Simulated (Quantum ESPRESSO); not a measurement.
Crystal: Ta3H.

```
Ta H
1.0
    -2.57402    2.57402    2.57402
     2.57402   -2.57402    2.57402
     2.57402    2.57402   -2.57402
Ta H
3 1
Direct
  0.50000 0.50000 0.00000
  0.50000 0.00000 0.50000
  0.00000 0.50000 0.50000
  0.00000 0.00000 0.00000
```

The cell was built by a generator and needn't be a form met in nature.

Base run:

| Property | Result |
| --- | --- |
| Program | Quantum ESPRESSO 7.5 |
| Functional | PBEsol |
| Potentials or basis | SSSP 1.3 efficiency PBE |
| Cutoff | 816 eV |
| Density cutoff | 6531 eV |
| k mesh | 7 × 7 × 7 |
| Occupations | fermi-dirac, width 0.05 eV |
| Spin | no spin polarisation |
| Hubbard terms | Ta d U = 1 eV |

Its results: band gap on the k mesh none (metal or under the smearing width); pressure -3.5 GPa.

**Question.** The run is repeated on the same cell with these changes: hubbard terms from Ta d U = 1 eV to none. What comes out?

**Answer.** Band gap on the k mesh none (metal or under the smearing width); pressure -4.6 GPa.

Caveats: the potentials were made for another functional, which shifts forces and pressure; U without spin polarisation on a metal has little footing (some runs); the U is typed as a test and isn't derived for this compound (some runs).

Wall-clock times with 4 atoms in the input: PBEsol single point, 36 s; PBEsol+U single point, 72 s. They ran on one thread of Intel Xeon 6975P-C (Granite Rapids). The times give a sense of scale, and aren't a controlled comparison. The hosts were shared with other jobs.
